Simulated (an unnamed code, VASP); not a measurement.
**AlRu (RuAl strained to the junction's net) in two plane-wave programs**

Wanted: the spread between two codes on one cell, functional and k mesh. The cell is generated by rule, not measured, and may not be a known phase. The structure shown is the end of the unnamed-code relaxation below.

Calculated with the unnamed code; plane waves, with VASP 6.6.1 beside it; PBE.

The structure was built from a prototype and need not be the compound's stable phase.

## Step 1: The starting structure

It takes space group P4/mmm (No. 123, tetragonal). Conventional cell: a = 2.939 Å, b = 2.939 Å, c = 3.065 Å, α = 90.00°, β = 90.00°, γ = 90.00°. Ru has 8 Al at 2.58 Å nearest. Nearest to Al lie 8 Ru at 2.58 Å. Farther neighbours are not listed.

## Step 2: unnamed code: relaxation, PBE

The unnamed code runs on its default PAW (the set named soft_2) files.

This run makes the geometry at which the two programs are then compared.

Contents of input.yaml:

```yaml
crystal:
  lattice:
    - [2.939, 0.0, 0.0]
    - [0.0, 2.939, 0.0]
    - [0.0, 0.0, 3.0427]
  atoms:
    - { symbol: Ru, position: [0.0, 0.0, 0.0] }
    - { symbol: Al, position: [0.5, 0.5, 0.5] }
kpoints:
  mp_grid: { grid: [12, 12, 10] }
scf:
  occupations: { method: fermi_dirac, width: 0.1 }
  max_iter: 150
hamiltonian:
  xc: pbe
relax:
  f_tol: 0.01
  max_steps: 40
  cell: { fix: [a, b, angles] }
```

Run with:

```
> dft run input.yaml --threads 4 --pin off --max-ram 10240MiB --backend cpu --events-out ev --progress --plain --runs-dir out
```

Numbers of over 12 decimals in the logs are rounded to 6 here.

Log:

```text
Engine: dft, aarch64-unknown-linux-gnu
Pseudopotentials: kind: paw
Pseudopotential: Ru, paw, valence charge 16, recommended cutoff 420 eV (normal), Ru.paw
Pseudopotential: Al, paw, valence charge 3, recommended cutoff 420 eV (normal), Al.paw
Functional definition: PBE
  parameter kappa = 0.804
  parameter beta = 0.066725
  exchange = pbe_x(kappa = kappa, mu = beta*pi^2/3)
  correlation = pbe_c(beta = beta)
Crystal: 2 atoms, lattice volume = 26.282 Å³
Basis set: ecut = 420 eV, 495 PW (Γ), exchange–correlation on 40×40×48 points (8 copies of the dense FFT grid, shifted against one another)
Bands: 14, of which v1, the nominal top of the filled ones, is band 10 counted from 1 (9 counted from 0)
Symmetry: 16 space group operations
Space group: P4/mmm (ITA 123), of the structure as read, at distance tolerance 3.0e-5 Å
k-points: 168 of 1440
Non-local potential: Ru, projectors of the file, l = 0: 3, l = 1: 2, l = 2: 2, l = 3: 1
Non-local potential: Al, projectors of the file, l = 0: 2, l = 1: 2, l = 2: 1
PAW form: soft (Blöchl's): semilocal exchange-correlation on the pseudo side does not see the compensation charge
PAW one-centre angular grid: Ru, 590 points (default); XC on 64 Gauss nodes
PAW one-centre angular grid: Al, 110 points (default); XC on 64 Gauss nodes
Initial density: superposition of atomic densities (neutral atoms: chi_scale 0, normalization atom), corrected by the library's trained network
Initial wavefunctions: pseudopotential atomic-orbital guess
Functional: x = pbe(κ = 0.804, μ = 0.219515), c = pbe(β = 0.066725)
SCF iter   1: F=—  HF=-6417.468984 eV  |F-HF|=—  |Δ(HF+E_count)|=         —  Δρ=3.90e-3  dr2=3.96e-3  ethr=1.77e-3  ⟨swp⟩=5.0  Hψ=12214  notcnv=0
preconditioner: auto → none  [metal: Δε(μ)=0.015 eV  Ē_g=9.029 eV  σ=0.100 eV  W_gap=0.04  n_scr=6 (ndim 8)  ℏωp=24.0 eV  f_vac=0.000  D(μ)=1.40/eV (n_scr^D=18)  sad-step TF]
SCF iter   2: F=—  HF=-6417.468259 eV  |F-HF|=—  |Δ(HF+E_count)|=   7.25e-4  Δρ=2.35e-3  dr2=1.67e-3  ethr=2.09e-5  ⟨swp⟩=2.0  Hψ=3955  notcnv=0
SCF iter   3: F=—  HF=-6417.467895 eV  |F-HF|=—  |Δ(HF+E_count)|=   3.64e-4  Δρ=3.07e-4  dr2=1.85e-5  ethr=8.79e-6  ⟨swp⟩=2.1  Hψ=2971  notcnv=0
SCF iter   4: F=—  HF=-6417.467891 eV  |F-HF|=—  |Δ(HF+E_count)|=   3.83e-6  Δρ=9.88e-5  dr2=1.33e-6  ethr=9.71e-8  ⟨swp⟩=2.1  Hψ=3166  notcnv=0
SCF iter   5: F=—  HF=-6417.467891 eV  |F-HF|=—  |Δ(HF+E_count)|=   2.11e-7  Δρ=2.83e-5  dr2=1.78e-7  ethr=7.01e-9  ⟨swp⟩=2.5  Hψ=3976  notcnv=0
SCF iter   6: F=-6417.467891 eV  HF=-6417.467891 eV  |F-HF|=6.88e-10  |Δ(HF+E_count)|=   5.60e-8  Δρ=3.41e-6  dr2=1.11e-9  ethr=5.26e-10  ⟨swp⟩=4.0  Hψ=7830  notcnv=0
SCF 1 converged in 6 iterations: F = -6417.467891 eV  dr2 = 1.11e-9
  greatest PAW one-centre occupation: 0.998 electrons in one spin orbital (limit 2), on the Ru atom at site 0 (counted from 0), in its partial waves of l = 0
relax step   1: F+E_penalty+E_count = -6417.46789105 eV  Δ(F+E_penalty+E_count) = +0.000e0 eV  max|allowed force component| = 3.205e-31 eV/Å  Δτ_max = 0.0000 Å  P = +6.973 GPa  Ω = 26.282 Å³  fix = [a, b, alpha, beta, gamma]  reactions: a +9.259, b +9.259 GPa  (6 SCF iters, dr2 threshold 1.00e-7 eV, accepted)
[...]
relax step   2: F+E_penalty+E_count = -6417.46921527 eV  Δ(F+E_penalty+E_count) = -1.324e-3 eV  max|allowed force component| = 3.205e-31 eV/Å  Δτ_max = 0.0000 Å  P = +5.094 GPa  Ω = 26.508 Å³  energy of the carried Pulay correction = -9.770e-5 eV  fix = [a, b, alpha, beta, gamma]  reactions: a +7.819, b +7.819 GPa  (6 SCF iters, dr2 threshold 2.00e-7 eV, accepted)
[...]
relax step   3: F+E_penalty+E_count = -6417.46926158 eV  Δ(F+E_penalty+E_count) = -4.631e-5 eV  max|allowed force component| = 4.437e-31 eV/Å  Δτ_max = 0.0000 Å  P = +5.332 GPa  Ω = 26.479 Å³  energy of the carried Pulay correction = -8.507e-5 eV  fix = [a, b, alpha, beta, gamma]  reactions: a +8.003, b +8.003 GPa  (6 SCF iters, dr2 threshold 2.00e-7 eV, accepted)
[...]
relax step   4: F+E_penalty+E_count = -6417.46934600 eV  Δ(F+E_penalty+E_count) = -8.441e-5 eV  max|allowed force component| = 5.916e-31 eV/Å  Δτ_max = 0.0000 Å  P = +5.332 GPa  Ω = 26.479 Å³  fix = [a, b, alpha, beta, gamma]  reactions: a +8.002, b +8.002 GPa  stress off target by 7.66e-3 GPa on what of the cell is left free  SCF on the basis re-selected at this cell (its energy is not comparable with the rows above)  (8 SCF iters)
basis re-selected at this cell: Δ(F+E_penalty+E_count) = -8.441e-5 eV, ΔP = +0.001 GPa vs the last step (what re-selecting the basis moved, of the pressure what is left beyond the Pulay correction that the steps carried, after the strain that the cell walked since its last selection, with what the two solves' SCF thresholds leave and, on support functions, any second-order correction that the steps lacked; it is no m [...]
SCF converged after 8 iterations
Free energy (F): -6417.469346 eV
Harris-Foulkes:  -6417.469346 eV  (|F-HF|=0.00e0)
Internal energy: -6417.421568 eV  (E = F + TS)
E sigma→0 (E₀):  -6417.445457 eV
Entropy (-TS):   -0.047778 eV (-23.889 meV/atom)
Fermi energy:    16.349555 eV
--- Per-component energies (eV) ---
  E_band       = -116.065212
  E_kinetic    = 543.921075
  E_local      = -1788.920688  (includes V_loc(G=0)·N_el)
  E_nonlocal   = 354.733516
  E_hartree    = 636.115578
  E_xc         = -232.496870
  E_vxc        = -271.086223  (∫ρ·V_xc dr)
  E_paw        = -3929.289301  (= ΣΔE_a)
  E_vpaw       = -226.943874  (= ΣTr[D̂ρ^β])
  E_aug_tail   = -0.000178  (compensation charges beyond the density's cutoff)
  E_ewald      = -2001.484701
  E_smearing   = -0.047778  (= −TS)
  E_closure    = 0.000000  (closes the sum)
  Σ components = -6417.469346   (vs F -6417.469346, Δ=0.00e0)
--- Forces (eV/Å), atoms counted from 1 ---
  atom   1  Ru    -0.00000000     0.00000000     0.00000000
  atom   2  Al     0.00000000    -0.00000000     0.00000000
  max |Σ_I F_I| component: 3.94e-31 eV/Å
--- Stress (GPa, compression-positive) ---
        8.002496       0.000000       0.000000
        0.000000       8.002496       0.000000
        0.000000       0.000000      -0.007664
  P = ⅓ Tr σ = 5.3324 GPa (53.324 kbar)
--- Relaxed structure (3 steps of the walk, 3 accepted, 1 SCFs on fresh bases) ---
  F+E_penalty+E_count = -6417.46934600 eV   max|allowed force component| = 5.916e-31 eV/Å   (the final SCF, on the basis selected at the relaxed cell)
  cell:  # Å, volume = 26.4788 Å³
    - [2.939, 0.0, 0.0]
    - [0.0, 2.939, 0.0]
    - [0.0, 0.0, 3.065488]
  atoms:
    - { symbol: Ru, position: [0, 0, 0.0] }
    - { symbol: Al, position: [0.5, 0.5, 0.5] }
```

It took 3.3 s on 4 threads of Arm Neoverse V1, shared host; peak memory 0.39 GiB.

The column dr2 measures how far the density is from self-consistency, as an energy; F and HF (Harris–Foulkes) agree once it is small.

## Step 3: VASP: single point, PBE

The same cell, functional, mesh and smearing now go to VASP, with its own data sets.

Lines of VASP's logs that name or quote its potential files are left out.

Contents of INCAR:

```
SYSTEM = AlRu
PREC = Accurate
ENCUT = 500
EDIFF = 1E-06
NELM = 120
ISMEAR = -1
SIGMA = 0.1
LREAL = .FALSE.
ALGO = Normal
GGA = PE
NBANDS = 14
LASPH = .TRUE.
LORBIT = 11
LWAVE = .FALSE.
LCHARG = .FALSE.
ISIF = 2
GGA_COMPAT = .FALSE.
```

Contents of POSCAR:

```
AlRu
1.0
    2.9390000000      0.0000000000      0.0000000000
    0.0000000000      2.9390000000      0.0000000000
    0.0000000000      0.0000000000      3.0654880105
Ru Al
1 1
Direct
    0.0000000000      0.0000000000      0.0000000000
    0.5000000000      0.5000000000      0.5000000000
```

Contents of KPOINTS:

```
Automatic mesh
0
Gamma
12 12 10
0 0 0
```

Potentials, in the order of the species: Ru_pv and Al (PBE family, release 64).

Run with:

```
> mpirun -np 1 vasp_std
```

Log:

```text
[banner, memory and clock lines left out]
running    1 mpi-ranks, on    1 nodes
 distrk:  each k-point on    1 cores,    1 groups
 distr:  one band on    1 cores,    1 groups

 POSCAR found type information on POSCAR RuAl
 POSCAR found :  2 types and       2 ions
 LDA part: xc-table for (Slater+PW92), standard interpolation
 POSCAR, INCAR and KPOINTS ok, starting setup
 FFT: planning ... GRIDC
 FFT: planning ... GRID_SOFT
 FFT: planning ... GRID
 WAVECAR not read
 entering main loop
       N       E                     dE             d eps       ncg     rms          rms(c)
DAV:   1     0.113763390104E+03    0.11376E+03   -0.90166E+03  4720   0.111E+03
DAV:   2    -0.130216134956E+02   -0.12679E+03   -0.12139E+03  5106   0.315E+02
DAV:   3    -0.149191060911E+02   -0.18975E+01   -0.18838E+01  6114   0.405E+01
DAV:   4    -0.149337438952E+02   -0.14638E-01   -0.14633E-01  5316   0.366E+00
DAV:   5    -0.149341017805E+02   -0.35789E-03   -0.35787E-03  6736   0.481E-01    0.125E+01
DAV:   6    -0.143416196266E+02    0.59248E+00   -0.26146E+00  4920   0.186E+01    0.237E+00
DAV:   7    -0.142758083444E+02    0.65811E-01   -0.20017E-01  4920   0.529E+00    0.212E+00
DAV:   8    -0.142606700226E+02    0.15138E-01   -0.17580E-02  5820   0.120E+00    0.191E-01
DAV:   9    -0.142605243326E+02    0.14569E-03   -0.54845E-04  6152   0.166E-01    0.127E-01
DAV:  10    -0.142605199555E+02    0.43771E-05   -0.35696E-05  5726   0.654E-02    0.972E-03
DAV:  11    -0.142605180969E+02    0.18585E-05   -0.45071E-06  5940   0.222E-02    0.853E-03
DAV:  12    -0.142605179771E+02    0.11985E-06   -0.14336E-07  4020   0.420E-03
   1 F= -.14260518E+02 E0= -.14236622E+02  d E =-.477925E-01
```

Parts of OUTCAR (step 3):

```text
ion  position               nearest neighbor table
   1  0.000  0.000  0.000-   2 2.58   2 2.58   2 2.58   2 2.58   2 2.58   2 2.58   2 2.58   2 2.58

  LATTYP: Found a simple tetragonal cell.
 ALAT       =     2.9390000000
 C/A-ratio  =     1.0430377715

 Subroutine GETGRP returns: Found 16 space group operations
 (whereof 16 operations were pure point group operations)

The static configuration has the point symmetry D_4h.

 Found    168 irreducible k-points:

   k-points           NKPTS =    168   k-points in BZ     NKDIM =    168   number of bands    NBANDS=     14

   dimension x,y,z NGX =    24 NGY =   24 NGZ =   24
   dimension x,y,z NGXF=    48 NGYF=   48 NGZF=   48

   ENCUT  =  500.0 eV  36.75 Ry    6.06 a.u.   5.36  5.36  5.59*2*pi/ulx,y,z

   NELECT =      17.0000    total number of electrons

 k-points in reciprocal lattice and weights: Automatic mesh
   0.00000000  0.00000000  0.00000000       0.001
   0.08333333  0.00000000  0.00000000       0.003
   0.16666667  0.00000000  0.00000000       0.003
   0.25000000  0.00000000  0.00000000       0.003
   0.33333333  0.00000000  0.00000000       0.003
   0.41666667  0.00000000  0.00000000       0.003
   0.50000000  0.00000000  0.00000000       0.001
   0.08333333  0.08333333  0.00000000       0.003
   0.16666667  0.08333333  0.00000000       0.006
[...]
0.50000000  0.41666667  0.50000000       0.003
   0.50000000  0.50000000  0.50000000       0.001

 average (electrostatic) potential at core
       1 -67.9744       2 -68.4070

 E-fermi :  10.8902

 k-point     1 :       0.0000    0.0000    0.0000
  band No.  band energies     occupation
    ...
      4       1.1320      2.00000
      5       7.2224      2.00000
      6       7.2633      2.00000
      7      10.9737      0.60535
      8      10.9737      0.60535
      9      11.2455      0.05572
     10      16.1682      0.00000
     11      17.4425      0.00000
     12      17.4425      0.00000
     13      21.8207      0.00000
    ...

 k-point     2 :       0.0833    0.0000    0.0000
  band No.  band energies     occupation
    ...
      4       1.2699      2.00000
      5       7.2777      2.00000
      6       7.3176      2.00000
      7      10.7694      1.54015
      8      10.9922      0.53014
      9      11.0773      0.26696
     10      16.4705      0.00000
     11      16.7371      0.00000
     12      17.7059      0.00000
     13      21.6138      0.00000
    ...

 k-point     3 :       0.1667    0.0000    0.0000
  band No.  band energies     occupation
    ...
      4       1.6745      2.00000
      5       7.4250      2.00000
      6       7.4356      2.00000
      7      10.2907      1.99503
      8      10.6677      1.80503
      9      11.0433      0.35585
     10      15.4080      0.00000
     11      17.2445      0.00000
     12      18.4032      0.00000
     13      20.8688      0.00000
    ...

  Total        1.3210406      1.3210406     -0.0054030      0.0000000     -0.0000000      0.0000000
  in kB       79.9333413     79.9333413     -0.3269244      0.0000000     -0.0000000      0.0000000
  external PRESSURE =      53.1799194 kB  Pullay stress =       0.0000000 kB

  energy-cutoff  :      500.00
  volume of cell :       26.48
      direct lattice vectors                 reciprocal lattice vectors
     2.939000000  0.000000000  0.000000000     0.340251786  0.000000000  0.000000000
     0.000000000  2.939000000  0.000000000     0.000000000  0.340251786  0.000000000
     0.000000000  0.000000000  3.065488011     0.000000000  0.000000000  0.326212334

 POSITION                                       TOTAL-FORCE (eV/Angst)
 -----------------------------------------------------------------------------------
      0.00000      0.00000      0.00000         0.000000      0.000000      0.000000
      1.46950      1.46950      1.53274         0.000000      0.000000      0.000000
 -----------------------------------------------------------------------------------
    total drift:                                0.000000      0.000000      0.000000

  FREE ENERGIE OF THE ION-ELECTRON SYSTEM (eV)
  ---------------------------------------------------
  free  energy   TOTEN  =       -14.2605179771 eV

  energy  without entropy=      -14.2127254538  energy(sigma->0) =      -14.23662172

 total charge
# of ion       s       p       d       tot
------------------------------------------
    1        0.341   6.250   6.215  12.806
    2        0.393   0.424   0.000   0.817
--------------------------------------------------
tot          0.734   6.674   6.215  13.623

[... 3 further parts left out ...]
```

This run has no spin polarisation. Its electron count is odd, so without a moment it is a metal by construction.

## Step 4: Comparison

Known differences besides the potentials themselves: the data sets hold 19 valence electrons in the unnamed code (on its default PAW (the set named soft_2) files) and 17 in VASP; the cutoff is 420 eV in the unnamed code and 500 eV in VASP; the unnamed code's pressure holds a Pulay correction, VASP's none. Total energies have different zeros and are not compared.

Both answers:

```csv
quantity,unnamed code,VASP,difference
pressure (GPa),5.33,5.32,+0.01
```

## Step 5: What came out

| Item | Value |
| --- | --- |
| difference in pressure (single point, PBE) | 0.014 GPa |

In words: The difference in pressure is 0.014 GPa (single point, PBE), within the 1 GPa picked in this series as the mark of a large difference. The data sets hold unlike numbers of valence electrons (19 in the unnamed code and 17 in VASP), so part of the differences may come from the potentials. Such differences can come from data sets, numerical settings and the points named under the comparisons, not from the functional's error against experiment.

[Lines on the potential files, build, host, timing and source positions are cut from VASP's logs without a mark.]

[Logs are printed without paths, hosts, clocks, repeated set-up lines and the standing remarks that a program may print on its own settings, such as how far it seeks lower states.]

[Hosts, paths, dates, database ids (printed as entryN), source tags and the programs' standing remarks are cut or masked in the printed files.]

[VASP runs that did not converge can be left out without a line of their own.]
